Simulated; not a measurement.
BN as a honeycomb monolayer, relaxed with r2SCAN: 5 runs, each a calculation of independent-particle optics. In-plane lattice: a = 2.500 Å, b = 2.500 Å, γ = 120.0°; thickness between the outer nuclei 0.00 Å. B has 3 N at 1.44 Å; N has 3 B at 1.44 Å. These are computed values for a spin-unpolarised cell that may be hypothetical; none is a measurement.

```yaml
crystal:
  lattice:
    - [2.50007, 0.00000, 0.00000]
    - [-1.25003, 2.16512, 0.00000]
    - [0.00000, 0.00000, 24.60000]
  atoms:
    - { symbol: B, position: [0.33333, 0.66667, 0.33333] }
    - { symbol: N, position: [0.66667, 0.33333, 0.33333] }
```
Two periodic directions, a and b.

On meshes this coarse, single peaks can be features of the mesh. No local fields, no excitons; the zone sum runs over the cells of the mesh, and ε∞ includes the bands left out of the spectrum. Up to four peaks are listed, those above 15 % of the tallest and inside the complete range; the four can differ from row to row. Rows marked drawn have settings drawn at random (some not listed).

```csv
functional,k mesh,broadening (eV),scissors (eV),range (eV),settings,direct gap on the mesh before scissors (eV),ε∞ xx,ε∞ yy,ε∞ zz,complete up to (eV),tallest peaks of mean ε₂ (eV)
PBE,12×12×1,0.1,0.00,0–19,chosen,4.70,1.52,1.52,1.23,19.0,5.75 13.95 14.75 15.95
r2SCAN,12×12×1,0.1,0.00,0–19,chosen,5.37,1.46,1.46,1.22,19.0,6.35 14.80 16.50
LDA,12×12×1,0.1,0.00,0–19,chosen,4.58,1.54,1.54,1.23,19.0,5.60 13.00 14.00 16.15
PBE,12×12×1,0.1,1.41 (to HSE06),0–19,chosen,4.70,1.44,1.44,1.21,19.0,7.15 15.40 16.15 17.35
PBE,9×9×1,0.03,0.00,2–15,drawn,4.70,1.52,1.52,1.23,15.0,5.80 14.00
```

A sheet's ε refers to the whole height of the cell: ε − 1 falls as one over that height, zz lacks the depolarisation, and means are over the plane.

Run times: 5 timed runs behind this (inputs of 2 atoms) took 6.1 to 13 s of wall time each (median 6.9 s), on 4 threads of Arm Neoverse V2. Launch command: `dft run input.yaml --threads 4 --pin off --max-ram 5529MiB --backend cpu --events-out ev --progress --plain --runs-dir out`. The hosts were shared with other jobs. The program was a development build.
